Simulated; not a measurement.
The calculation used DFT PBE, scalar-relativistic, plane waves, PAW. Settings: cutoff 420 eV, Γ-centred meshes spaced at most about 0.3 Å⁻¹, and about 0.25 Å⁻¹ or finer for metals (2π included), Gaussian smearing. No spin polarisation.

Each guess is relaxed in cell and atoms at zero pressure, on a coarse mesh first where it starts far from rest and then on a converged one. The steps can't lower the symmetry of the start, but it can rise. Energies are static (0 K, no zero-point motion).

Two unrelaxed guesses for Lu3Hf2F:

Guess 1.

```
Lu Hf F
1.0
     3.43649    0.00000    0.00000
     0.00000    3.43649    0.00000
     0.00000    0.00000   12.78785
Lu Hf F
3 2 1
Direct
  0.00000 0.00000 0.66477
  0.00000 0.00000 0.33523
  0.50000 0.50000 0.50000
  0.50000 0.50000 0.86814
  0.50000 0.50000 0.13186
  0.00000 0.00000 0.00000
```

Guess 2.

```
Lu Hf F
1.0
     2.86715    1.65535    4.14369
    -2.86715    1.65535    4.14369
     0.00000   -3.31070    4.14369
Lu Hf F
3 2 1
Cartesian
  -1.4336 0.8277 2.0718
  1.4336 0.8277 2.0718
  0.0000 -1.6554 2.0718
  0.0000 0.0000 7.8326
  0.0000 0.0000 4.5985
  0.0000 0.0000 0.0000
```

Task: Where do they end, and which end is lower?

Result: Guess 2 ends lower, by 59 meV/atom. Guess 1: P4/mmm at 25.2 Å³/atom → P4/mmm at 23.0 Å³/atom; Guess 2: R-3m at 19.7 Å³/atom → R-3m at 23.3 Å³/atom. Counting Hf or Lu atoms around F (for each partner element, those within 1.25 times its shortest distance or 1.15 times the sum of covalent radii, where it is the nearest in units of that sum or under 1.3; the shortest distance is added where it exceeds 1.18 times the sum of covalent radii), the end of guess 1 has F 8 from 2.8 Å and the end of guess 2 has F 6. End of guess 1. Conventional cell: a = 3.237 Å, c = 13.143 Å. Around Lu on a site of symmetry 4mm lie 4 Hf at 3.19 Å, 4 Lu at 3.24 Å, 4 Lu at 3.54 Å and 1 F at 3.87 Å; around Hf lie 4 F at 2.82 Å, 4 Lu at 3.19 Å and 5 Hf at 3.24–3.31 Å; F has 8 Hf at 2.82 Å, 4 F at 3.24 Å and 2 Lu at 3.87 Å; 1 more site not described. End of guess 2. Conventional cell: a = 6.601 Å, c = 11.113 Å. Lu is surrounded by 2 F at 2.66 Å, 2 Hf at 3.07 Å, 4 Lu at 3.30 Å and 4 Hf at 3.54 Å; Hf is surrounded by 1 Hf at 2.59 Å, 3 Lu at 3.07 Å and 6 Lu at 3.54 Å; F is surrounded by 6 Lu at 2.66 Å.

Ends held by symmetry can be saddle points. Spin–orbit coupling, which can matter for Hf, is left out.
